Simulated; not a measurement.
Elements on the sites of an ideal zinc blende lattice, at a guessed lattice constant:

```
CELL_PARAMETERS angstrom
-6.29312 -6.29312 0.00000
0.00000 6.29312 6.29312
-6.29312 6.29312 -6.29312
ATOMIC_POSITIONS crystal
Ga 0.00000 0.00000 0.00000
Ga 0.83333 0.16667 0.66667
Ga 0.33333 0.16667 0.66667
Ga 0.16667 0.33333 0.33333
Ga 0.83333 0.66667 0.66667
Ga 0.33333 0.66667 0.66667
Sb 0.33333 0.16667 0.91667
Sb 0.83333 0.16667 0.91667
Sb 0.66667 0.33333 0.58333
Sb 0.16667 0.33333 0.58333
Sb 0.50000 0.50000 0.25000
Sb 0.00000 0.50000 0.25000
Sb 0.33333 0.66667 0.91667
Sb 0.83333 0.66667 0.91667
Sb 0.66667 0.83333 0.58333
Sb 0.16667 0.83333 0.58333
Sb 0.50000 0.00000 0.25000
Sb 0.00000 0.00000 0.25000
Tl 0.50000 0.00000 0.00000
Tl 0.66667 0.33333 0.33333
Tl 0.50000 0.50000 0.00000
Tl 0.00000 0.50000 0.00000
Tl 0.66667 0.83333 0.33333
Tl 0.16667 0.83333 0.33333
```

Cell and atoms were relaxed without symmetry on coarser meshes and computed once more. The calculation used an electronic-structure code, DFT PBE, scalar-relativistic, plane waves, PAW.

Settings: cutoff 420 eV, Γ-centred mesh 4×4×3 on the computed 24-atom cell, Gaussian smearing of 0.10 eV; no spin polarisation.

The relaxation ran on 2×2×2 (shifted) k points with a smearing of 0.1 eV, from sites shaken by 0.02 Å.

What does the relaxation give?

A volume of 34.26 Å³/atom and no gap on the mesh. It lies 0.01 eV/atom above the elements' standard states (static lattices, no corrections for gases). The atoms leave their sites by 0.13 Å (root mean square) and 0.25 Å at most, and the cell stretches by up to 2.1 % at fixed volume.

```
Ga Sb Tl
1.0
    -6.52199   -6.33810    0.05763
    -0.05421    6.33469    6.52477
    -6.56939    6.44313   -6.57900
Ga Sb Tl
6 12 6
Direct
  0.00312 0.00058 0.99639
  0.83794 0.16343 0.66590
  0.32919 0.16589 0.66528
  0.16779 0.32709 0.33598
  0.83536 0.66892 0.67430
  0.33197 0.66175 0.65831
  0.31429 0.16280 0.90384
  0.84668 0.15968 0.90453
  0.66686 0.33323 0.60446
  0.16451 0.32972 0.57820
  0.48497 0.49440 0.25670
  0.00689 0.48673 0.25380
  0.33282 0.66725 0.89606
  0.83811 0.68235 0.91442
  0.66783 0.83234 0.59394
  0.16430 0.83357 0.59430
  0.49462 0.00095 0.24430
  0.00719 0.01654 0.23731
  0.50325 0.00523 0.98678
  0.66732 0.33247 0.34470
  0.49535 0.49855 0.00031
  0.00182 0.49827 0.99594
  0.67094 0.83922 0.33595
  0.15848 0.82888 0.33563
```

The final mesh leaves forces up to 0.08 eV/Å and stresses up to 0.6 GPa: the relaxation ran on a coarser mesh, so the cell's shape, its bonds and its energy belong partly to that mesh.

Spin-orbit coupling is left out, which matters for the bands of heavy elements.

Cost: 2 runs of about 30 core-minutes in all (earlier runs that led there not counted), on Arm Neoverse V1 (shared hosts).